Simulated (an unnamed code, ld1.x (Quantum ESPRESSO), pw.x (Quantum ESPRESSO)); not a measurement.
From atom to crystal: TM potential for Al (Z = 13)

ld1.x (Quantum ESPRESSO) 7.5 input, shortened:

```
&input
   title='Al', zed=13., rel=1, dft='PBE', iswitch=3,
   config='[Ne] 3s1.75 3p1.25 3d-2'
 /
 &inputp
   pseudotype=2, tm=.true., lloc=2,
   nlcc=.true., new_core_ps=.true., rcore=1.85
 /
3
3S  1  0   1.75   0.00  2.20  2.20  0.0
3P  2  1   1.25   0.00  2.25  2.25  0.0
3D  3  2  -2.00  -0.20  2.10  2.10  0.0
 &test
   configts(1)='3s1.75 3p1.25'
 /
```

Atomic tests: cutoffs needed: 8 Ry and 25 Ry (the cutoffs (Ry, on a coarse ladder) from which the occupation-weighted sum of valence levels, in a spherical-Bessel basis at the reference potential, stays within 10 and 1 mRy of its value at 400 Ry); ghost test: no extra level below or beside the all-electron valence levels (s, p, d, f tested) (spherical-Bessel basis up to 400 Ry, 20 bohr box); largest excitation error: +47 meV (all-electron minus pseudo) for 3s1 3p0, out of 7 test configurations.

Crystal test: fcc Al in pw.x 7.5, no spin, 14³ k-points, Fermi–Dirac smearing 0.01 Ry, cutoffs 50/200 Ry. The lattice is a test structure that the element need not adopt, and mesh and smearing are coarse.

pw.x input:

```
&control
  calculation='scf', prefix='x', pseudo_dir='./', outdir='./tmp', tstress=.true., disk_io='none'
/
&system
  ibrav=0, nat=1, ntyp=1, ecutwfc=50, ecutrho=200, nbnd=8,
  occupations='smearing', smearing='fd', degauss=0.01
/
&electrons
  conv_thr=1e-09, mixing_beta=0.4, electron_maxstep=70
/
ATOMIC_SPECIES
Al 1.0 Al.UPF
CELL_PARAMETERS angstrom
  0.00000000 2.02172157 2.02172157
  2.02172157 0.00000000 2.02172157
  2.02172157 2.02172157 0.00000000
ATOMIC_POSITIONS crystal
Al 0.0000 0.0000 0.0000
K_POINTS automatic
14 14 14 0 0 0
```

```bash
pw.x < Al.scf.in > Al.scf.out
```

**Question.** How does the run end?

**Answer.** It converges; the pressure is -0.96 GPa against -0.17 GPa from all-electron LAPW.  The log shows:

```
     using ibrav=0 with symmetry is DISCOURAGED, use correct ibrav instead
     lattice parameter (alat)  =       5.4030  a.u.
     unit-cell volume          =     111.5297 (a.u.)^3
     number of electrons       =         3.00
     number of Kohn-Sham states=            8
     kinetic-energy cutoff     =      50.0000  Ry
     charge density cutoff     =     200.0000  Ry
     scf convergence threshold =      1.0E-09
     Exchange-correlation= PBE
     number of k points=   104  Fermi-Dirac smearing, width (Ry)=  0.0100
     iteration #  1     ecut=    50.00 Ry     beta= 0.40
     total energy              =      -4.89866206 Ry
     estimated scf accuracy    <       0.00537309 Ry
     iteration #  2     ecut=    50.00 Ry     beta= 0.40
     total energy              =      -4.89798975 Ry
     estimated scf accuracy    <       0.00174510 Ry
     iteration #  3     ecut=    50.00 Ry     beta= 0.40
     total energy              =      -4.89804827 Ry
     estimated scf accuracy    <       0.00000299 Ry
     iteration #  4     ecut=    50.00 Ry     beta= 0.40
     total energy              =      -4.89805126 Ry
     estimated scf accuracy    <       0.00000006 Ry
     iteration #  5     ecut=    50.00 Ry     beta= 0.40
     total energy              =      -4.89805127 Ry
     estimated scf accuracy    <       0.00000002 Ry
     iteration #  6     ecut=    50.00 Ry     beta= 0.40
     the Fermi energy is     7.8867 ev
!    total energy              =      -4.89805127 Ry
     estimated scf accuracy    <          1.7E-10 Ry
     smearing contrib. (-TS)   =      -0.00208531 Ry
     The total energy is F=E-TS. E is the sum of the following terms:
     one-electron contribution =       2.92101471 Ry
     hartree contribution      =       0.00763169 Ry
     xc contribution           =      -2.42430371 Ry
     ewald contribution        =      -5.40030864 Ry
     convergence has been achieved in   6 iterations
          total   stress  (Ry/bohr**3)                   (kbar)     P=       -9.61
     Message from routine punch:
     Nothing written, as per user request (disk_io='none')
```

One of the runs behind this needed 1.6 s of wall time on one thread of Arm Neoverse V1. The machine was shared, so the time is rough.
